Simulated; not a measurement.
# A two-dimensional sheet of Ge of the honeycomb type: a line through a two-coordinate scan

Aim: follow the energy of a two-dimensional sheet of Ge of the honeycomb type (2 atoms in the cell) along one coordinate, buckling: height of Ge1 above Ge2, with the other held at lattice constant a of the sheet (both vectors scaled alike) = 3.771 Å.

Program: an electronic-structure code. Level of theory: DFT PBE+D3(BJ), scalar-relativistic, plane waves, PAW. These are calculated values, not measurements.

30 further runs of the same task are left out: 30 set aside as unsound or not needed. Runs told in other sessions of the task aren't counted.

### 1 Starting point

The structure is trigonal, space group P-3m1 (No. 164). The conventional cell has a = 3.771 Å, b = 3.771 Å, c = 28.000 Å, α = 90.00°, β = 90.00°, γ = 120.00°. Around Ge (site symmetry 3m) lie 3 Ge at 2.18 Å.

Coordinates:

```cif
data_structure
_symmetry_space_group_name_H-M 'P 1'
_symmetry_Int_Tables_number 1
_cell_length_a 3.7710
_cell_length_b 3.7710
_cell_length_c 28.0000
_cell_angle_alpha 90.000
_cell_angle_beta 90.000
_cell_angle_gamma 120.000
_cell_volume 344.83
loop_
_atom_site_label
_atom_site_type_symbol
_atom_site_fract_x
_atom_site_fract_y
_atom_site_fract_z
_atom_site_occupancy
Ge1 Ge 0.33333 0.66667 0.50262 1
Ge2 Ge 0.66667 0.33333 0.49738 1
```

This is the geometry of the first run shown, built on a cell relaxed beforehand with the same method.

### 2 What is varied

Atoms count from 1 in the order of the input.

The lattice constant and the buckling of a sheet are varied, nothing relaxed.

First coordinate, lattice constant a of the sheet (both vectors scaled alike): 8 values from 3.771 to 4.224 Å. Second coordinate, buckling: height of Ge1 above Ge2: 8 values from 0.000 to 1.026 Å.

Nothing else is relaxed. Points are written as (first, second).

### 3 Grid point (3.771 Å, 0.147 Å)

The sheet is isolated along c: the input cuts the Coulomb interaction between periodic copies.

File input.yaml:

```yaml
crystal:
  lattice:
    - [3.771, 0.0, 0.0]
    - [-1.8855, 3.2657817977, 0.0]
    - [0.0, 0.0, 28.0]
  atoms:
    - { symbol: Ge, position: [0.3333333333, 0.6666666667, 0.502625] }
    - { symbol: Ge, position: [0.6666666667, 0.3333333333, 0.497375] }
  periodic: [true, true, false]
basis:
  ecutwfc: 420
kpoints:
  mp_grid: { grid: [12, 12, 1] }
hamiltonian:
  xc: pbe
  pseudopotentials: { kind: paw, paw: { folder: soft_1 } }
  dispersion: d3bj
scf:
  occupations: { method: gaussian, width: 0.1 }
output:
  forces: true
  stress: true
  eigenvalues: true
```

The run is started by

```console
> dft run input.yaml --threads 1 --pin off --max-ram 3072MiB --backend cpu --events-out ev --progress --plain --runs-dir out
```

The log of the run, cut to the lines that bear on the results:

```text
Warning: RAYON_NUM_THREADS=1 ignored (pool sized by the plan → 1); use --threads N
[...]
Pseudopotentials: kind: paw
Pseudopotential: Ge, paw, valence charge 14, recommended cutoff 420 eV (normal), <dir>
Functional definition: PBE
[...]
Crystal: 2 atoms, lattice volume = 344.827 Å³
Basis set: ecut = 420 eV, 6777 PW (Γ), exchange–correlation on 54×54×384 points (8 copies of the dense FFT grid, shifted against one another)
Bands: 18, of which v1, the nominal top of the filled ones, is band 14 counted from 1 (13 counted from 0)
Symmetry: 12 space group operations
Space group: P-3m1 (ITA 164), of the structure as read, at distance tolerance 7.0e-5 Å
k-points: 19 of 144
[...]
SCF iter   1: F=—  HF=-8588.698783 eV  |F-HF|=—  |Δ(HF+E_count)|=         —  Δρ=1.48e-2  dr2=7.24e-1  ethr=2.60e-3  ⟨swp⟩=1.4  Hψ=2832  notcnv=0
[...]
SCF iter   7: F=-8588.536162 eV  HF=-8588.536162 eV  |F-HF|=8.07e-8  |Δ(HF+E_count)|=   4.57e-7  Δρ=1.83e-6  dr2=9.07e-9  ethr=3.57e-10  ⟨swp⟩=13.4  Hψ=2207  notcnv=0
[...]
SCF converged after 7 iterations
Free energy (F): -8588.536162 eV
[...]
E sigma→0 (E₀):  -8588.535379 eV
Entropy (-TS):   -0.001567 eV (-0.784 meV/atom)
Fermi energy:    -4.256525 eV
[...]
--- Forces (eV/Å), atoms counted from 1 ---
  atom   1  Ge     0.00000000     0.00000000     0.55794894
  atom   2  Ge    -0.00000000    -0.00000000    -0.55794894
[...]
--- 2D stress c σ (N/m, compression-positive) ---
       10.391374      -0.000000       0.000000
        0.000000      10.391374       0.000000
        0.000000       0.000000       0.000000
  P = ½ c Tr σ = 10.3914 N/m
--- Band table (eV; the first three rows and the last of 19) ---
  k-point 0: bands = ["-29.5765", "-29.5269", "-29.5269", "-29.4506", "-29.4506", "-29.2344", "-29.2344", "-29.1461", "-29.1461", "-29.1092", "-17.4624", "-7.9794", "-5.6071", "-5.6071", "-3.2025", "-1.4246", "-0.4985", "-0.4985"]
[...]
  ° read free of the cell's end (the report's vacuum.weakly_bound_levels)
```

Run time: 16 s. Hardware: 1 thread of Arm Neoverse N1, shared host; peak memory 0.49 GiB.

Read from this run: work function 4.26 eV.

### 4 The run at (3.771 Å, 0.293 Å)

input.yaml, as its differences from that of step 3:

```diff
@@ -6,4 +6,4 @@
   atoms:
-    - { symbol: Ge, position: [0.3333333333, 0.6666666667, 0.502625] }
-    - { symbol: Ge, position: [0.6666666667, 0.3333333333, 0.497375] }
+    - { symbol: Ge, position: [0.3333333333, 0.6666666667, 0.5052321429] }
+    - { symbol: Ge, position: [0.6666666667, 0.3333333333, 0.4947678571] }
   periodic: [true, true, false]
```

The run is started by

```console
> dft run input.yaml --threads 1 --pin off --max-ram 3072MiB --backend cpu --events-out ev --progress --plain --runs-dir out
```

The log of the run, cut to the lines that bear on the results:

```text
[...]
SCF converged after 7 iterations
Free energy (F): -8588.649697 eV
[...]
E sigma→0 (E₀):  -8588.648913 eV
Entropy (-TS):   -0.001567 eV (-0.784 meV/atom)
Fermi energy:    -4.281311 eV
[...]
--- Forces (eV/Å), atoms counted from 1 ---
  atom   1  Ge     0.00000000     0.00000000     0.96108151
  atom   2  Ge     0.00000000    -0.00000000    -0.96108151
[...]
--- 2D stress c σ (N/m, compression-positive) ---
        9.739094      -0.000000       0.000000
        0.000000       9.739094       0.000000
        0.000000       0.000000       0.000000
  P = ½ c Tr σ = 9.7391 N/m
--- Band table (eV; the first three rows and the last of 19) ---
  k-point 0: bands = ["-29.4303", "-29.4243", "-29.4243", "-29.3540", "-29.3540", "-29.0850", "-29.0850", "-29.0426", "-29.0337", "-29.0337", "-17.3269", "-7.9978", "-5.4296", "-5.4296", "-3.0634", "-1.5595", "-0.4002", "-0.4002"]
[...]
  ° read free of the cell's end (the report's vacuum.weakly_bound_levels)
```

Run time: 14 s. Hardware: 1 thread of Arm Neoverse N1, shared host; peak memory 0.49 GiB.

From the log: work function 4.28 eV.

### 5 The run at (3.771 Å, 0.440 Å)

input.yaml, as its differences from that of step 4:

```diff
@@ -6,4 +6,4 @@
   atoms:
-    - { symbol: Ge, position: [0.3333333333, 0.6666666667, 0.5052321429] }
-    - { symbol: Ge, position: [0.6666666667, 0.3333333333, 0.4947678571] }
+    - { symbol: Ge, position: [0.3333333333, 0.6666666667, 0.5078571429] }
+    - { symbol: Ge, position: [0.6666666667, 0.3333333333, 0.4921428571] }
   periodic: [true, true, false]
```

The run is started by

```console
> dft run input.yaml --threads 1 --pin off --max-ram 3072MiB --backend cpu --events-out ev --progress --plain --runs-dir out
```

The log of the run, cut to the lines that bear on the results:

```text
[...]
SCF converged after 7 iterations
Free energy (F): -8588.804865 eV
[...]
E sigma→0 (E₀):  -8588.804081 eV
Entropy (-TS):   -0.001567 eV (-0.784 meV/atom)
Fermi energy:    -4.316411 eV
[...]
--- Forces (eV/Å), atoms counted from 1 ---
  atom   1  Ge     0.00000000     0.00000000     1.09833231
  atom   2  Ge     0.00000000    -0.00000000    -1.09833231
[...]
--- 2D stress c σ (N/m, compression-positive) ---
        8.721504      -0.000000       0.000000
       -0.000000       8.721504       0.000000
        0.000000       0.000000       0.000000
  P = ½ c Tr σ = 8.7215 N/m
--- Band table (eV; the first three rows and the last of 19) ---
  k-point 0: bands = ["-29.2581", "-29.2581", "-29.2059", "-29.1852", "-29.1852", "-28.9304", "-28.8701", "-28.8701", "-28.8587", "-28.8587", "-17.0997", "-8.0366", "-5.1389", "-5.1389", "-2.8247", "-1.7729 (-1.7729°)", "-0.2688", "-0.2400"]
[...]
  ° read free of the cell's end (the report's vacuum.weakly_bound_levels)
```

It took 14 s on 1 thread of Arm Neoverse N1, shared host; peak memory 0.49 GiB.

Read from this run: work function 4.32 eV.

### 6 Grid point (3.771 Å, 0.587 Å)

input.yaml, as its differences from that of step 5:

```diff
@@ -6,4 +6,4 @@
   atoms:
-    - { symbol: Ge, position: [0.3333333333, 0.6666666667, 0.5078571429] }
-    - { symbol: Ge, position: [0.6666666667, 0.3333333333, 0.4921428571] }
+    - { symbol: Ge, position: [0.3333333333, 0.6666666667, 0.5104821429] }
+    - { symbol: Ge, position: [0.6666666667, 0.3333333333, 0.4895178571] }
   periodic: [true, true, false]
```

The run is started by

```console
> dft run input.yaml --threads 1 --pin off --max-ram 3072MiB --backend cpu --events-out ev --progress --plain --runs-dir out
```

The log of the run, cut to the lines that bear on the results:

```text
Warning: RAYON_NUM_THREADS=1 ignored (pool sized by the plan → 1); use --threads N
[...]
[... 3 set-up lines as earlier in the session ...]
[...]
Crystal: 2 atoms, lattice volume = 344.827 Å³
Basis set: ecut = 420 eV, 6777 PW (Γ), exchange–correlation on 54×54×384 points (8 copies of the dense FFT grid, shifted against one another)
Bands: 18, of which v1, the nominal top of the filled ones, is band 14 counted from 1 (13 counted from 0)
[... 2 set-up lines as earlier in the session ...]
k-points: 19 of 144
[...]
SCF iter   1: F=—  HF=-8589.170996 eV  |F-HF|=—  |Δ(HF+E_count)|=         —  Δρ=1.38e-2  dr2=7.71e-1  ethr=2.77e-3  ⟨swp⟩=1.3  Hψ=2858  notcnv=0
[...]
SCF iter   7: F=-8588.956468 eV  HF=-8588.956468 eV  |F-HF|=3.85e-8  |Δ(HF+E_count)|=   6.54e-7  Δρ=3.53e-6  dr2=5.75e-8  ethr=3.57e-10  ⟨swp⟩=14.8  Hψ=2554  notcnv=0
[...]
SCF converged after 7 iterations
Free energy (F): -8588.956468 eV
[...]
E sigma→0 (E₀):  -8588.955684 eV
Entropy (-TS):   -0.001567 eV (-0.784 meV/atom)
Fermi energy:    -4.354123 eV
[...]
--- Forces (eV/Å), atoms counted from 1 ---
  atom   1  Ge     0.00000000     0.00000000     0.90863996
  atom   2  Ge    -0.00000000    -0.00000000    -0.90863996
[...]
--- 2D stress c σ (N/m, compression-positive) ---
        7.457303       0.000000       0.000000
        0.000000       7.457303       0.000000
        0.000000       0.000000       0.000000
  P = ½ c Tr σ = 7.4573 N/m
--- Band table (eV; the first three rows and the last of 19) ---
  k-point 0: bands = ["-29.0396", "-29.0396", "-28.9565", "-28.9565", "-28.9310", "-28.7758", "-28.6394", "-28.6394", "-28.6184", "-28.6184", "-16.7848", "-8.1013", "-4.7480", "-4.7480", "-2.4899", "-2.0421", "-0.2639", "-0.0270"]
[...]
  ° read free of the cell's end (the report's vacuum.weakly_bound_levels)
```

Wall time 14 s (1 thread of Arm Neoverse N1, shared host); peak memory 0.49 GiB.

Read from this run: work function 4.35 eV.

### 7 A further run, with the input changed

input.yaml, as its differences from that of step 6:

```diff
@@ -11,2 +11,3 @@
   ecutwfc: 420
+  ecutrho_ratio: 0
 kpoints:
@@ -19,5 +20,6 @@
   occupations: { method: gaussian, width: 0.1 }
+  max_iter: 80
 output:
   forces: true
+  eigenvalues: true
   stress: true
-  eigenvalues: true
```

The run is started by

```console
> dft run input.yaml --threads 1 --pin off --max-ram 3072MiB --backend cpu --events-out ev --progress --plain --runs-dir out
```

The log of the run:

```text
Error: invalid value for `basis.ecutrho_ratio`: must be in [1, 1024]; got 0
```

Run time: 0.06 s. Hardware: 1 thread of Arm Neoverse N1, shared host; peak memory 0.056 GiB.

### 8 What went wrong

Nothing was computed: the input was turned down at the start. The line that matters: «invalid value for `basis.ecutrho_ratio`: must be in [1, 1024]; got 0»

The suspect setting: basis.ecutrho_ratio is 0. The program checks this value's range before starting, and it fails the check.

The cure: delete basis.ecutrho_ratio (the default then holds).

### 9 Grid point (3.771 Å, 0.733 Å)

input.yaml, as its differences from that of step 6:

```diff
@@ -6,4 +6,4 @@
   atoms:
-    - { symbol: Ge, position: [0.3333333333, 0.6666666667, 0.5104821429] }
-    - { symbol: Ge, position: [0.6666666667, 0.3333333333, 0.4895178571] }
+    - { symbol: Ge, position: [0.3333333333, 0.6666666667, 0.5130892857] }
+    - { symbol: Ge, position: [0.6666666667, 0.3333333333, 0.4869107143] }
   periodic: [true, true, false]
```

The run is started by

```console
> dft run input.yaml --threads 1 --pin off --max-ram 3072MiB --backend cpu --events-out ev --progress --plain --runs-dir out
```

The log of the run, cut to the lines that bear on the results:

```text
[...]
SCF converged after 8 iterations
Free energy (F): -8589.057948 eV
[...]
E sigma→0 (E₀):  -8589.057043 eV
Entropy (-TS):   -0.001810 eV (-0.905 meV/atom)
Fermi energy:    -4.338722 eV
[...]
--- Forces (eV/Å), atoms counted from 1 ---
  atom   1  Ge     0.00000000    -0.00000000     0.47232247
  atom   2  Ge     0.00000000     0.00000000    -0.47232247
[...]
--- 2D stress c σ (N/m, compression-positive) ---
        6.018327       0.000000       0.000000
       -0.000000       6.018327       0.000000
        0.000000       0.000000       0.000000
  P = ½ c Tr σ = 6.0183 N/m
--- Band table (eV; the first three rows and the last of 19) ---
  k-point 0: bands = ["-28.8221", "-28.8221", "-28.7255", "-28.7255", "-28.6689", "-28.6196", "-28.4326", "-28.4326", "-28.3917", "-28.3917", "-16.4272", "-8.2100", "-4.3129", "-4.3129", "-2.3477", "-2.1108", "-0.2556", "0.1586"]
[...]
  ° read free of the cell's end (the report's vacuum.weakly_bound_levels)
```

It took 16 s on 1 thread of Arm Neoverse N1, shared host; peak memory 0.49 GiB.

Read from this run: work function 4.34 eV.

### 10 The run at (3.771 Å, 0.880 Å)

input.yaml, as its differences from that of step 9:

```diff
@@ -6,4 +6,4 @@
   atoms:
-    - { symbol: Ge, position: [0.3333333333, 0.6666666667, 0.5130892857] }
-    - { symbol: Ge, position: [0.6666666667, 0.3333333333, 0.4869107143] }
+    - { symbol: Ge, position: [0.3333333333, 0.6666666667, 0.5157142857] }
+    - { symbol: Ge, position: [0.6666666667, 0.3333333333, 0.4842857143] }
   periodic: [true, true, false]
```

The run is started by

```console
> dft run input.yaml --threads 1 --pin off --max-ram 3072MiB --backend cpu --events-out ev --progress --plain --runs-dir out
```

The log of the run, cut to the lines that bear on the results:

```text
[...]
SCF converged after 7 iterations
Free energy (F): -8589.081527 eV
[...]
E sigma→0 (E₀):  -8589.078830 eV
Entropy (-TS):   -0.005393 eV (-2.696 meV/atom)
Fermi energy:    -4.027628 eV
[...]
--- Forces (eV/Å), atoms counted from 1 ---
  atom   1  Ge     0.00000000    -0.00000000    -0.13266240
  atom   2  Ge     0.00000000     0.00000000     0.13266240
[...]
--- 2D stress c σ (N/m, compression-positive) ---
        4.547169       0.000000       0.000000
        0.000000       4.547169       0.000000
        0.000000       0.000000       0.000000
  P = ½ c Tr σ = 4.5472 N/m
--- Band table (eV; the first three rows and the last of 19) ---
  k-point 0: bands = ["-28.6192", "-28.6192", "-28.5119", "-28.5119", "-28.4718", "-28.4417", "-28.2545", "-28.2545", "-28.2048", "-28.2048", "-16.0378", "-8.3622", "-3.8491", "-3.8491", "-2.6738", "-1.7159 (-1.7159°)", "-0.2409", "0.1163"]
[...]
  ° read free of the cell's end (the report's vacuum.weakly_bound_levels)
```

Run time: 14 s. Hardware: 1 thread of Arm Neoverse N1, shared host; peak memory 0.49 GiB.

Read from this run: work function 4.03 eV.

### 11 The run at (3.771 Å, 1.026 Å)

input.yaml, as its differences from that of step 10:

```diff
@@ -6,4 +6,4 @@
   atoms:
-    - { symbol: Ge, position: [0.3333333333, 0.6666666667, 0.5157142857] }
-    - { symbol: Ge, position: [0.6666666667, 0.3333333333, 0.4842857143] }
+    - { symbol: Ge, position: [0.3333333333, 0.6666666667, 0.5183214286] }
+    - { symbol: Ge, position: [0.6666666667, 0.3333333333, 0.4816785714] }
   periodic: [true, true, false]
```

The run is started by

```console
> dft run input.yaml --threads 1 --pin off --max-ram 3072MiB --backend cpu --events-out ev --progress --plain --runs-dir out
```

The log of the run, cut to the lines that bear on the results:

```text
Warning: RAYON_NUM_THREADS=1 ignored (pool sized by the plan → 1); use --threads N
[...]
[... 3 set-up lines as earlier in the session ...]
[...]
Crystal: 2 atoms, lattice volume = 344.827 Å³
Basis set: ecut = 420 eV, 6777 PW (Γ), exchange–correlation on 54×54×384 points (8 copies of the dense FFT grid, shifted against one another)
Bands: 18, of which v1, the nominal top of the filled ones, is band 14 counted from 1 (13 counted from 0)
[... 2 set-up lines as earlier in the session ...]
k-points: 19 of 144
[...]
SCF iter   1: F=—  HF=-8589.318613 eV  |F-HF|=—  |Δ(HF+E_count)|=         —  Δρ=1.22e-2  dr2=9.69e-1  ethr=3.10e-3  ⟨swp⟩=9.0  Hψ=2206  notcnv=0
[...]
SCF iter   8: F=-8589.029379 eV  HF=-8589.029379 eV  |F-HF|=5.15e-8  |Δ(HF+E_count)|=   3.97e-7  Δρ=1.51e-6  dr2=6.79e-9  ethr=3.57e-10  ⟨swp⟩=13.4  Hψ=2140  notcnv=0
[...]
SCF converged after 8 iterations
Free energy (F): -8589.029379 eV
[...]
E sigma→0 (E₀):  -8589.023176 eV
Entropy (-TS):   -0.012407 eV (-6.203 meV/atom)
Fermi energy:    -4.100955 eV
[...]
--- Forces (eV/Å), atoms counted from 1 ---
  atom   1  Ge    -0.00000000    -0.00000000    -0.59835093
  atom   2  Ge    -0.00000000     0.00000000     0.59835093
[...]
--- 2D stress c σ (N/m, compression-positive) ---
        2.964075       0.000000       0.000000
       -0.000000       2.964075       0.000000
        0.000000       0.000000       0.000000
  P = ½ c Tr σ = 2.9641 N/m
--- Band table (eV; the first three rows and the last of 19) ---
  k-point 0: bands = ["-28.5281", "-28.5281", "-28.4194", "-28.4167", "-28.4167", "-28.3412", "-28.2014", "-28.2014", "-28.1514", "-28.1514", "-15.7218", "-8.5961", "-3.4687", "-3.4687", "-3.0317", "-1.4307 (-1.4307°)", "-0.2155", "0.0817"]
[...]
  ° read free of the cell's end (the report's vacuum.weakly_bound_levels)
```

Wall time 13 s (1 thread of Arm Neoverse N1, shared host); peak memory 0.49 GiB.

Read from this run: work function 4.10 eV.

### 12 The line in numbers

| buckling: height of Ge1 above Ge2 (Å) | step | energy (meV/atom) | slope (meV/atom per Å) | work function of the top face (eV) |
| --- | --- | --- | --- | --- |
| 0.000 | – | 294 | 0 | 4.25 |
| 0.147 | 3 | 273 | −279 | 4.26 |
| 0.293 | 4 | 216 | −481 | 4.28 |
| 0.440 | 5 | 138 | −549 | 4.32 |
| 0.587 | 6 | 63 | −454 | 4.35 |
| 0.733 | 9 | 12 | −236 | 4.34 |
| 0.880 | 10 | 0 | 66 | 4.03 |
| 1.026 | 11 | 26 | 299 | 4.10 |

Energies count from the lowest point of the line. Rows without a step come from runs not printed here or follow by symmetry. Slopes come from the forces (and the stress, where the cell changes), not from differences of energies.

| run | outcome |
| --- | --- |
| step 7, run with ecutrho_ratio 0 (against step 6) | refused |

The lowest point computed on the line is at 0.880 Å. Energies and slopes round the minimum, fitted together, put the minimum at 0.8436 Å, with a curvature of about 2000 meV/atom per Å². The highest point computed, at 0.000 Å, lies 294 meV/atom above the lowest. This is one cut through a surface in two coordinates; the map's lowest point lies off it.
